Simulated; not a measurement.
This MgBr₂ structure is the end of a relaxation. The cell was found from a structure generator's guess, not taken from experiment.

Level of theory: DFT PBE, scalar-relativistic, plane waves, PAW. Cutoff 420 eV, Γ-centred mesh, Gaussian smearing, no spin polarisation.

```cif
data_structure
_symmetry_space_group_name_H-M 'P 1'
_symmetry_Int_Tables_number 1
_cell_length_a 4.9017
_cell_length_b 4.9017
_cell_length_c 8.0099
_cell_angle_alpha 90.000
_cell_angle_beta 90.000
_cell_angle_gamma 135.696
_cell_volume 134.42
loop_
_atom_site_label
_atom_site_type_symbol
_atom_site_fract_x
_atom_site_fract_y
_atom_site_fract_z
_atom_site_occupancy
Mg1 Mg 0.50000 0.50000 0.00000 1
Br1 Br 0.00000 0.00000 0.22209 1
Br2 Br 0.00000 0.00000 0.77791 1
```

The zero of energy is the elements' standard structures at the same level; no fitted shifts are applied. The references include crystalline Br.

(1) Find its symmetry and describe it.

(2) How far does it lie from the elements in energy?

(3) Is it a metal?

Results:

(1) Cmmm (No. 65). Conventional cell: a = 3.697 Å, b = 9.080 Å, c = 8.010 Å. Mg has 4 Br at 2.57 Å; Br has 2 Mg at 2.57 Å.

(2) −1.293 eV/atom. A negative formation energy is needed for stability but isn't enough: competing phases decide.

(3) No, the gap on the 8×8×4 mesh is 3.69 eV.

The last run used an 8×8×4 mesh (in the run's order of axes) for its 3-atom cell and Gaussian smearing of 0.02 eV. Weakly bound directions are ill-defined at this level, which has no dispersion term. Kohn–Sham gaps at this level usually fall short of measured ones. The reference form of Br is held partly by dispersion forces, which this level lacks. A later test with randomly moved atoms led to a structure 216 meV/atom lower, so this end is a saddle point or a shallow minimum.

Wall time of the runs with 3 atoms in the input, where recorded: PBE single point, 6.2 s; PBE cell relaxation (3 runs), 34 s to 3.2 min each. They ran on one thread of Intel Xeon at 2.5 GHz (Skylake/Cascade Lake). Launch command: `dft run input.yaml --threads 1 --pin off --max-ram 2560MiB --backend cpu --events-out ev --progress --plain --runs-dir out`. The times give a sense of scale, and aren't a controlled comparison. The hosts were shared, so the times are rough. The program was a development build.
